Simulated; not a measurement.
A strain series on CaTiO3 in the cubic perovskite structure with PBE; the unstrained cell is the r2SCAN minimum. The calculation is spin-unpolarised, and the structure need not be a phase that has been made.

Input of the unstrained run:
```yaml
crystal:
  lattice:
    - [3.8520182937, 0.0, 0.0]
    - [0.0, 3.8520182937, 0.0]
    - [0.0, 0.0, 3.8520182937]
  atoms:
    - { symbol: Ca, position: [0.0, 0.0, 0.0] }
    - { symbol: Ti, position: [0.5, 0.5, 0.5] }
    - { symbol: O, position: [0.5, 0.5, 0.0] }
    - { symbol: O, position: [0.5, 0.0, 0.5] }
    - { symbol: O, position: [0.0, 0.5, 0.5] }
kpoints:
  mp_grid: { grid: [6, 6, 6] }
  band_path:
    path: [[0.0, 0.0, 0.0], [0.0, 0.5, 0.0], [0.5, 0.5, 0.0], [0.5, 0.5, 0.5]]
    npoints: 1
hamiltonian:
  xc: pbe
scf:
  occupations: { method: fermi_dirac, width: 0.02 }
  n_extra_bands: 5
output:
  forces: true
  stress: true
  eigenvalues: true
  write_density: true
  write_potential: true
  elf: true
  volumetric_format: npy
```

Its main results, and the levels near the gap at the points of the path (eV from the Fermi energy, bands numbered from 0, names kept under strain):
```
Crystal: 5 atoms, lattice volume = 57.156 Å³
Basis set: ecut = 420 eV, 1141 PW (Γ)
Symmetry: 48 space group operations
Space group: Pm-3m (ITA 221)
k-points: 20 of 216
Free energy (F): -6026.805511 eV
Fermi energy:    10.416800 eV
--- Stress (GPa, compression-positive) ---
        4.337355       0.000000       0.000000
        0.000000       4.337355       0.000000
        0.000000       0.000000       4.337355
  P = ⅓ Tr σ = 4.3374 GPa (43.374 kbar)
```
```tsv
point	band_17	band_18	band_19	band_20	band_21	band_22
Γ	-1.413	-1.413	-1.413	0.963	0.963	0.963
X	-2.975	-1.705	-1.705	1.159	3.007	3.007
M	-2.942	-2.676	-1.067	3.011	3.011	3.410
R	-0.969	-0.969	-0.969	3.682	3.682	3.682
```

Another run changes these blocks:
```yaml
crystal:
  lattice:
    - [3.8520182937, 0.0, 0.0]
    - [0.0, 3.8520182937, 0.0]
    - [0.0, 0.0, 3.697937562]
  atoms:
    - { symbol: Ca, position: [0.0, 0.0, 0.0] }
    - { symbol: Ti, position: [0.5, 0.5, 0.5] }
    - { symbol: O, position: [0.5, 0.5, 0.0] }
    - { symbol: O, position: [0.5, 0.0, 0.5] }
    - { symbol: O, position: [0.0, 0.5, 0.5] }
output:
  forces: true
  stress: true
  eigenvalues: true
```

```
Crystal: 5 atoms, lattice volume = 54.870 Å³
Basis set: ecut = 420 eV, 1077 PW (Γ)
Symmetry: 16 space group operations
Space group: P4/mmm (ITA 123)
k-points: 40 of 216
Free energy (F): -6026.622208 eV
Fermi energy:    11.011353 eV
--- Stress (GPa, compression-positive) ---
        9.013343       0.000000       0.000000
        0.000000       9.013343       0.000000
        0.000000       0.000000      22.601688
  P = ⅓ Tr σ = 13.5428 GPa (135.428 kbar)
```
```tsv
point	band_17	band_18	band_19	band_20	band_21	band_22
Γ	-1.433	-1.433	-1.360	0.960	1.039	1.039
X	-3.123	-1.700	-1.670	1.237	3.065	3.069
M	-3.151	-2.548	-1.205	3.072	3.072	3.445
R	-1.070	-0.981	-0.981	3.774	4.040	4.040
```

Q: Which strain is this, and what did it do?

A: Uniaxial -4.0 % along z, other directions held, atoms relaxed again. PBE: the gap goes from 1.933 to 1.941 eV (+0.008 eV).

Uniaxial -3.0 % along z, other directions held. The input changes in these blocks:
```yaml
crystal:
  lattice:
    - [3.8520182937, 0.0, 0.0]
    - [0.0, 3.8520182937, 0.0]
    - [0.0, 0.0, 3.7364577449]
  atoms:
    - { symbol: Ca, position: [0.0, 0.0, 0.0] }
    - { symbol: Ti, position: [0.5, 0.5, 0.5] }
    - { symbol: O, position: [0.5, 0.5, 0.0] }
    - { symbol: O, position: [0.5, 0.0, 0.5] }
    - { symbol: O, position: [0.0, 0.5, 0.5] }
```

```
Crystal: 5 atoms, lattice volume = 55.442 Å³
Basis set: ecut = 420 eV, 1077 PW (Γ)
Symmetry: 16 space group operations
Space group: P4/mmm (ITA 123)
k-points: 40 of 216
Free energy (F): -6026.693273 eV
Fermi energy:    10.861663 eV
--- Stress (GPa, compression-positive) ---
        7.772807       0.000000       0.000000
        0.000000       7.772807       0.000000
        0.000000       0.000000      17.311037
  P = ⅓ Tr σ = 10.9522 GPa (109.522 kbar)
```
```tsv
point	band_17	band_18	band_19	band_20	band_21	band_22
Γ	-1.431	-1.431	-1.381	0.958	1.015	1.015
X	-3.087	-1.704	-1.688	1.213	3.046	3.050
M	-3.099	-2.596	-1.172	3.053	3.053	3.433
R	-1.047	-0.977	-0.977	3.746	3.937	3.937
```

PBE: the gap goes from 1.933 to 1.936 eV (+0.003 eV).

Uniaxial -2.0 % along z, other directions held. The input changes in these blocks:
```yaml
crystal:
  lattice:
    - [3.8520182937, 0.0, 0.0]
    - [0.0, 3.8520182937, 0.0]
    - [0.0, 0.0, 3.7749779278]
  atoms:
    - { symbol: Ca, position: [0.0, 0.0, 0.0] }
    - { symbol: Ti, position: [0.5, 0.5, 0.5] }
    - { symbol: O, position: [0.5, 0.5, 0.0] }
    - { symbol: O, position: [0.5, 0.0, 0.5] }
    - { symbol: O, position: [0.0, 0.5, 0.5] }
output:
  forces: true
  stress: true
  eigenvalues: true
```

```
Crystal: 5 atoms, lattice volume = 56.013 Å³
Basis set: ecut = 420 eV, 1085 PW (Γ)
Symmetry: 16 space group operations
Space group: P4/mmm (ITA 123)
k-points: 40 of 216
Free energy (F): -6026.746294 eV
Fermi energy:    10.712543 eV
--- Stress (GPa, compression-positive) ---
        6.580541       0.000000       0.000000
        0.000000       6.580541       0.000000
        0.000000       0.000000      12.531488
  P = ⅓ Tr σ = 8.5642 GPa (85.642 kbar)
```
```tsv
point	band_17	band_18	band_19	band_20	band_21	band_22
Γ	-1.426	-1.426	-1.396	0.958	0.995	0.995
X	-3.051	-1.706	-1.700	1.192	3.030	3.033
M	-3.047	-2.632	-1.137	3.036	3.036	3.423
R	-1.022	-0.974	-0.974	3.721	3.844	3.844
```

PBE: the gap goes from 1.933 to 1.932 eV (-0.001 eV).

Uniaxial -1.0 % along z, other directions held. The input changes in these blocks:
```yaml
crystal:
  lattice:
    - [3.8520182937, 0.0, 0.0]
    - [0.0, 3.8520182937, 0.0]
    - [0.0, 0.0, 3.8134981108]
  atoms:
    - { symbol: Ca, position: [0.0, 0.0, 0.0] }
    - { symbol: Ti, position: [0.5, 0.5, 0.5] }
    - { symbol: O, position: [0.5, 0.5, 0.0] }
    - { symbol: O, position: [0.5, 0.0, 0.5] }
    - { symbol: O, position: [0.0, 0.5, 0.5] }
output:
  forces: true
  stress: true
  eigenvalues: true
```

```
Crystal: 5 atoms, lattice volume = 56.585 Å³
Basis set: ecut = 420 eV, 1117 PW (Γ)
Symmetry: 16 space group operations
Space group: P4/mmm (ITA 123)
k-points: 40 of 216
Free energy (F): -6026.783222 eV
Fermi energy:    10.563852 eV
--- Stress (GPa, compression-positive) ---
        5.435738       0.000000       0.000000
        0.000000       5.435738       0.000000
        0.000000       0.000000       8.219174
  P = ⅓ Tr σ = 6.3636 GPa (63.636 kbar)
```
```tsv
point	band_17	band_18	band_19	band_20	band_21	band_22
Γ	-1.420	-1.420	-1.407	0.960	0.978	0.978
X	-3.013	-1.706	-1.705	1.175	3.018	3.019
M	-2.994	-2.658	-1.102	3.023	3.023	3.416
R	-0.996	-0.971	-0.971	3.700	3.759	3.759
```

PBE: the gap goes from 1.933 to 1.932 eV (-0.001 eV).

Timing: 5 timed runs behind this (PBE single point; inputs of 5 atoms) took 1.1 to 1.6 s of wall time each (median 1.4 s), on 2 threads of AMD EPYC 7R13 (Zen 3). Launch command: `dft run input.yaml --threads 2 --pin off --max-ram 29491MiB --backend cpu --events-out ev --progress --plain --runs-dir out`. The hosts were shared with other jobs. The program was a development build.
